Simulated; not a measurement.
A trial cell of Zr3Ge, before relaxation:

```
CELL_PARAMETERS angstrom
2.52952 1.46042 3.71931
-2.52952 1.46042 3.71931
0.00000 -2.92083 3.71931
ATOMIC_POSITIONS crystal
Zr 0.50000 0.50000 0.00000
Zr 0.00000 0.50000 0.50000
Zr 0.50000 0.00000 0.50000
Ge 0.00000 0.00000 0.00000
```

All numbers below come from DFT PBE, scalar-relativistic, plane waves, PAW. Cutoff 420 eV, Gaussian smearing, Γ-centred meshes. Cell and atoms relax first on a coarse mesh and then on a finer one. In between, the cell is made exact in the group found at 0.06 Å. In metals the finer mesh still leaves noise of several meV/atom or more. The steps can't lower the symmetry of their start. No spin polarisation in the relaxation; trial moments died out in a coarse test.

A guess keeps its type if space group and coordination stay and the shape of the cell changes little (axis ratios within about 15 %, angles within 6°); the volume may change.

Q: Does this structure survive the relaxation?

A: It doesn't keep its type. The symmetry goes from R-3m (No. 166) to Pm-3m (No. 221). The end has the Cu3Au (L1_2) type. The volume per atom shrinks by 0.7 %, from 20.6 to 20.5 Å³. The shortest distance goes from 2.53 Å (Zr–Ge and Zr–Zr) to 3.07 Å (Zr–Ge and Zr–Zr). Counting neighbours within 15 % of an atom's shortest distance, the start has Ge 6, Zr 6 and the end Ge 12, Zr 12. In detail, at the end around Zr lie 4 Ge at 3.07 Å and 8 Zr at 3.07 Å; Ge is surrounded by 12 Zr at 3.07 Å.

```
CELL_PARAMETERS angstrom
4.34232 0.00000 0.00000
0.00000 4.34232 0.00000
0.00000 0.00000 4.34232
ATOMIC_POSITIONS crystal
Zr 0.50000 0.00000 0.50000
Zr 0.50000 0.50000 0.00000
Zr 0.00000 0.50000 0.50000
Ge 0.00000 0.00000 0.00000
```

The zero of energy is the elements' standard structures at the same level; no fitted shifts are applied.

Q: At what energy does it end?

A: −0.37 eV/atom. Whether it is stable depends on the other phases of the system, which aren't compared here.

The last run used a 10×10×10 mesh for its 4-atom cell and Gaussian smearing of 0.10 eV. A later test with randomly moved atoms came back to the same energy, though modes that don't fit the test's cell weren't probed.

Wall times with 4 atoms in the input, where recorded: PBE single point (2 runs), 2.3 to 2.7 s each; PBE cell relaxation (2 runs), 16 to 31 s each. They ran on one thread of Intel Xeon 6975P-C (Granite Rapids). Launch command: `dft run input.yaml --threads 1 --pin off --max-ram 2560MiB --backend cpu --events-out ev --progress --plain --runs-dir out`. This isn't a like-for-like benchmark. The hosts were shared, and the program was a development build.
